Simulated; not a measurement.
YAl3N4 as one 8-atom ordering (P3m1) on the wurtzite lattice at its r2SCAN geometry, run in a PAW code at 3 levels of theory. These are computed values for a non-magnetic cell that may be hypothetical; none is a measurement.

The PBE+SOC input:
```yaml
crystal:
  lattice:
    - [3.2497235821, 0.0, 0.0]
    - [-1.6248617911, 2.8143431774, 0.0]
    - [0.0, 0.0, 10.6192425407]
  atoms:
    - { symbol: Al, position: [0.3333333333, 0.6666666667, 0.0220007845] }
    - { symbol: Al, position: [0.3333333333, 0.6666666667, 0.4782898755] }
    - { symbol: Al, position: [0.6666666667, 0.3333333333, 0.2499865239] }
    - { symbol: "Y", position: [0.6666666667, 0.3333333333, 0.7469657657] }
    - { symbol: "N", position: [0.3333333333, 0.6666666667, 0.2002963223] }
    - { symbol: "N", position: [0.3333333333, 0.6666666667, 0.6549698019] }
    - { symbol: "N", position: [0.6666666667, 0.3333333333, 0.4286168014] }
    - { symbol: "N", position: [0.6666666667, 0.3333333333, 0.9688741247] }
kpoints:
  mp_grid: { grid: [12, 12, 4] }
  band_path:
    path:
      - [0.0, 0.0, 0.0]
      - [0.5, 0.0, 0.0]
      - [0.3333333333, 0.3333333333, 0.0]
      - [0.0, 0.0, 0.5]
      - [0.5, 0.0, 0.5]
      - [0.3333333333, 0.3333333333, 0.5]
    npoints: 1
hamiltonian:
  xc: pbe
scf:
  occupations: { method: fixed }
  n_extra_bands: 12
magnetization:
  noncollinear: true
  spin_orbit: true
output:
  forces: true
  stress: true
  eigenvalues: true
```

Main results, then, where recorded, the levels near the gap in eV from the Fermi energy (columns number the bands from 0), one row a point of the path (Γ, M, K, A, L, H):
```
Crystal: 8 atoms, lattice volume = 97.122 Å³
Symmetry: 6 space group operations + 6 with time reversal
Magnetic group: BNS 156.50 (UNI 1280)
```
```
Basis set: ecut = 420 eV, 1931 PW (Γ)
k-points: 69 of 576 (time reversal used)
SCF converged after 10 iterations
Free energy (F): -7007.659865 eV
Fermi energy:    8.239312 eV
--- Forces (eV/Å), atoms counted from 1 ---
  atom   1  Al      0.00000      0.00000    -0.10110
  atom   2  Al      0.00000      0.00000    -0.08974
  atom   3  Al      0.00000      0.00000    -0.09325
  atom   4  Y       0.00000      0.00000      0.13810
  atom   5  N       0.00000      0.00000      0.09502
  atom   6  N       0.00000      0.00000      0.05997
  atom   7  N       0.00000      0.00000      0.08359
  atom   8  N       0.00000      0.00000    -0.09270
--- Stress (GPa, compression-positive) ---
        3.363088       0.000000       0.000000
        0.000000       3.363088       0.000000
        0.000000       0.000000       3.225681
  P = ⅓ Tr σ = 3.3173 GPa (33.173 kbar)
```
```tsv
band_32	band_33	band_34	band_35	band_36	band_37	band_38	band_39	band_40	band_41	band_42	band_43	band_44	band_45
-0.940	-0.940	-0.770	-0.770	-0.757	-0.757	-0.696	-0.696	2.376	2.376	4.617	4.617	5.043	5.043
-1.293	-1.293	-1.284	-1.284	-0.784	-0.784	-0.636	-0.636	2.959	2.959	3.438	3.438	4.971	4.971
-2.004	-1.945	-1.393	-1.390	-1.315	-1.303	-0.007	0.000	2.595	2.658	3.339	3.375	5.761	5.765
-0.980	-0.980	-0.974	-0.974	-0.750	-0.750	-0.737	-0.737	2.809	2.809	3.898	3.898	5.367	5.367
-1.529	-1.529	-1.092	-1.092	-0.902	-0.902	-0.686	-0.686	3.064	3.064	3.378	3.378	5.023	5.023
-1.854	-1.791	-1.510	-1.483	-0.849	-0.847	-0.245	-0.237	2.573	2.634	3.412	3.448	5.517	5.523
```

The PBE+SOC gap is indirect, 2.38 eV (K to Γ), below the direct gap of 2.59 eV at K.

r2SCAN. Against the first input these blocks differ (the band path and keys that only write files left aside):
```yaml
hamiltonian:
  xc: r2scan
scf:
  occupations: { method: fixed }
  n_extra_bands: 6
```
(magnetization left out)

```
Basis set: ecut = 500 eV, 2433 PW (Γ)
k-points: 69 of 576 (time reversal used)
SCF converged after 8 iterations
Free energy (F): -7031.801113 eV
Fermi energy:    8.049264 eV
--- Forces (eV/Å), atoms counted from 1 ---
  atom   1  Al      0.00000      0.00000      0.00065
  atom   2  Al      0.00000      0.00000      0.00200
  atom   3  Al      0.00000      0.00000      0.00155
  atom   4  Y       0.00000      0.00000      0.00129
  atom   5  N       0.00000      0.00000    -0.00154
  atom   6  N       0.00000      0.00000    -0.00255
  atom   7  N       0.00000      0.00000    -0.00169
  atom   8  N       0.00000      0.00000    -0.00029
--- Stress (GPa, compression-positive) ---
        0.002201       0.000000       0.000000
        0.000000       0.002201       0.000000
        0.000000       0.000000      -0.007609
  P = ⅓ Tr σ = -0.0011 GPa (-0.011 kbar)
```
```tsv
band_16	band_17	band_18	band_19	band_20	band_21	band_22
-1.003	-0.810	-0.810	-0.729	2.821	5.182	5.677
-1.355	-1.333	-0.805	-0.657	3.380	3.826	5.578
-2.008	-1.435	-1.363	0.000	2.987	3.784	6.340
-1.047	-0.968	-0.789	-0.789	3.209	4.473	5.963
-1.593	-1.155	-0.899	-0.715	3.471	3.778	5.637
-1.863	-1.535	-0.909	-0.221	2.965	3.850	6.081
```

r2SCAN gives an indirect gap of 2.82 eV, from K to Γ; the least direct gap is 2.99 eV at K. The mean stress is close to zero (0.00 GPa).

Task: In the first input these blocks are replaced (the band path and keys that only write files left aside):
```yaml
kpoints:
  mp_grid: { grid: [6, 6, 2] }
hamiltonian:
  xc: pbe0
scf:
  occupations: { method: fixed }
  n_extra_bands: 6
```
(magnetization left out)
What comes out?

Result:
```
Basis set: ecut = 420 eV, 1931 PW (Γ)
k-points: 14 of 72 (time reversal used)
hybrid outer 1: dexx = +2.715e-2 eV, tail = 4.01e-5 eV
hybrid outer 2: dexx = +7.941e-7 eV, tail = 1.14e-8 eV, Δε = 3.67e-3 eV, ΔF = 1.72e-2 eV/Å
hybrid outer 3: dexx = +3.763e-10 eV, tail = 4.61e-10 eV, Δε = 6.37e-5 eV, ΔF = 1.07e-4 eV/Å
hybrid SCF converged: 3 outer / 15 inner (+5 warm-up)
Free energy (F): -7011.078042 eV
Fermi energy:    7.070350 eV
--- Forces (eV/Å), atoms counted from 1 ---
  atom   1  Al      0.00000      0.00000      0.10481
  atom   2  Al      0.00000      0.00000    -0.00829
  atom   3  Al      0.00000      0.00000      0.03588
  atom   4  Y       0.00000      0.00000    -0.19907
  atom   5  N       0.00000      0.00000    -0.04075
  atom   6  N       0.00000      0.00000      0.25859
  atom   7  N       0.00000      0.00000    -0.03659
  atom   8  N       0.00000      0.00000    -0.11461
--- Stress (GPa, compression-positive) ---
       -0.486841       0.000000       0.000000
        0.000000      -0.486841       0.000000
        0.000000       0.000000      -1.255135
  P = ⅓ Tr σ = -0.7429 GPa (-7.429 kbar)
```
```tsv
band_16	band_17	band_18	band_19	band_20	band_21	band_22
-1.028	-0.805	-0.805	-0.771	4.152	6.668	7.156
-1.458	-1.412	-0.833	-0.716	4.786	5.281	6.981
-2.151	-1.581	-1.420	0.000	4.415	5.275	7.765
-1.073	-1.026	-0.784	-0.784	4.549	5.924	7.505
-1.666	-1.273	-0.954	-0.737	4.863	5.232	7.050
-1.997	-1.619	-1.012	-0.230	4.393	5.350	7.522
```
With PBE0 the valence top lies at K and the conduction bottom at Γ, 4.15 eV higher; the smallest vertical gap, at K, is 4.41 eV. The mean pressure at these positions is -0.7 GPa, compression counted positive. (The program warns that its thresholds are loose for a hybrid's stress.)

The hybrids run on coarser meshes, which limits their stresses and small splittings of levels.

Totals of different functionals, or with and without spin-orbit coupling, can't be compared.

Only the levels marked +SOC include spin-orbit coupling.

Timing: 6 timed runs behind this (inputs of 8 atoms) needed 4.7 to 42 s of wall time each (median 17 s), on 4 threads of Intel Xeon Platinum 8488C (Sapphire Rapids). For example: PBE band structure, 4.7 s; r2SCAN single point, 7.4 s; PBE relaxation, 17 s; r2SCAN relaxation, 18 s; PBE0 single point, 42 s. Launch command: `dft run input.yaml --threads 4 --pin off --max-ram 6451MiB --backend cpu --events-out ev --progress --plain --runs-dir out`. This isn't a like-for-like benchmark. The hosts were shared, and the program was a development build.
